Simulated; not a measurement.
A plane-wave DFT run (scalar-relativistic PAW potentials unless the input names others): input and command.

```yaml
crystal:
  lattice:
    - [4.8153099438, 0.0, 0.0]
    - [-2.4076549719, 4.1701807384, 0.0]
    - [0.0, 0.0, 4.6832731063]
  atoms:
    - { symbol: Al, position: [0.3333333333, 0.6666666667, 0.5] }
    - { symbol: Al, position: [0.6666666667, 0.3333333333, 0.5] }
    - { symbol: Al, position: [0.6808746972, 0.0, 0.0] }
    - { symbol: Al, position: [0.3191253028, 0.3191253028, 0.0] }
    - { symbol: Al, position: [0.0, 0.6808746972, 0.0] }
    - { symbol: W, position: [0.0, 0.0, 0.5] }
basis:
  ecutwfc: 420
kpoints:
  mp_grid: { grid: [12, 12, 8] }
hamiltonian:
  xc: pbe
scf:
  occupations: { method: gaussian, width: 0.1 }
  max_iter: 60
output:
  forces: true
  eigenvalues: true
  stress: true
ENCUT: 400
```

```bash
dft run input.yaml --threads 1 --pin off --max-ram 2560MiB --backend cpu --events-out ev --progress --plain --runs-dir out
```

Problem. What will the program do with this input?

Solution. The program refuses it, because of a keyword of another program (ENCUT: not typed → 400). Without that key it is accepted.

Abridged log:
```
Error: YAML parse error: error: line 26 column 1: unknown field `ENCUT`, expected one of crystal, accuracy, basis, kpoints, hamiltonian, magnetization, projection, total_charge, correlation, batch, efield, external_charges, scf, relax, neb, saddle, md, ramp, phonons, dielectric, real_time, elastic, magnetic_configurations, gw, evaluate, workflow, output, checkpoint, execution
  --> <input>:26:1
   |
24 |   eigenvalues: true
25 |   stress: true
26 | ENCUT: 400
   | ^ unknown field `ENCUT`, expected one of crystal, accuracy, basis, kpoints, hamiltonian, magnetization, projection, total_charge, correlation, batch, efield, external_charges, scf, relax, neb, saddle, md, ramp, phonons, dielectric, real_time, elastic, magnetic_configurations, gw, evaluate, workflow, output, checkpoint, execution
```